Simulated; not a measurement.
# Bi₂Se₃: from a guess to a relaxed structure

These are results of DFT PBE, scalar-relativistic, plane waves, PAW, not measurements. Cutoff 420 eV, Gaussian smearing, Γ-centred meshes. Cell and atoms relax first on a coarse mesh, the cell is then made exact in the group found at 0.06 to 0.08 Å, and last on a converged mesh; the steps can't lower the symmetry of their start. No spin polarisation.

The guess for Bi₂Se₃ was made by a generator: species swapped into a database cell of Mg3As2 (P-3m1, No. 164), with Se on the Mg sites and Bi on the As sites. The dimensions are guesses.

```
CELL_PARAMETERS angstrom
4.86414 0.00000 0.00000
-2.43207 4.21247 0.00000
0.00000 0.00000 7.69224
ATOMIC_POSITIONS crystal
Bi 0.66667 0.33333 0.76704
Bi 0.33333 0.66667 0.23296
Se 0.66667 0.33333 0.35726
Se 0.33333 0.66667 0.64274
Se 0.00000 0.00000 0.00000
```

The zero of energy is the elements' standard structures at the same level; no fitted shifts are applied.

**Question.** Describe the relaxed structure.

**Answer.** The symmetry stays P-3m1 (No. 164). The volume per atom grows by 2.8 %, from 31.5 to 32.4 Å³. The shortest distance goes from 2.97 Å (Bi–Se) to 2.88 Å (Bi–Se). The ratio c/a of the conventional cell changes by a factor of 1.61. Conventional cell: a = 4.185 Å, c = 10.686 Å. Bi has 3 Se at 2.88 Å and 3 Se at 3.11 Å; around Se on a site of symmetry 3m lie 3 Bi at 2.88 Å; Se on a site of symmetry -3m has 6 Bi at 3.11 Å.

```cif
data_structure
_symmetry_space_group_name_H-M 'P 1'
_symmetry_Int_Tables_number 1
_cell_length_a 4.1849
_cell_length_b 4.1849
_cell_length_c 10.6859
_cell_angle_alpha 90.000
_cell_angle_beta 90.000
_cell_angle_gamma 120.000
_cell_volume 162.08
loop_
_atom_site_label
_atom_site_type_symbol
_atom_site_fract_x
_atom_site_fract_y
_atom_site_fract_z
_atom_site_occupancy
Bi1 Bi 0.66667 0.33333 0.81748 1
Bi2 Bi 0.33333 0.66667 0.18252 1
Se1 Se 0.66667 0.33333 0.32909 1
Se2 Se 0.33333 0.66667 0.67091 1
Se3 Se 0.00000 0.00000 0.00000 1
```

**Question.** How does it come out in energy, and is it a metal?

**Answer.** The formation energy is −0.391 eV/atom and the gap on the 6×6×4 mesh of the 5-atom cell is 0.78 eV.

A negative formation energy is needed for stability but isn't enough: competing phases decide.

The last run used Gaussian smearing of 0.02 eV. No dispersion correction is applied, so the spacing and binding between layers, chains or molecules are poorly described. These runs have no spin–orbit coupling, which can matter for Bi. Kohn–Sham gaps at this level usually fall short of measured ones. The missing spin–orbit coupling can work the other way here. The reference form of Se is held partly by dispersion forces, which this level lacks. A later test with randomly moved atoms came back to the same energy, though modes that don't fit the test's cell weren't probed.

Run times: of two of the runs behind this (PBE cell relaxation; inputs of 5 atoms), the shorter took 42 s of wall time and the longer 1.8 min, on one thread of Arm Neoverse V1. Launch command: `dft run input.yaml --threads 1 --pin off --max-ram 2560MiB --backend cpu --events-out ev --progress --plain --runs-dir out`. The hosts were shared, and the program was a development build.
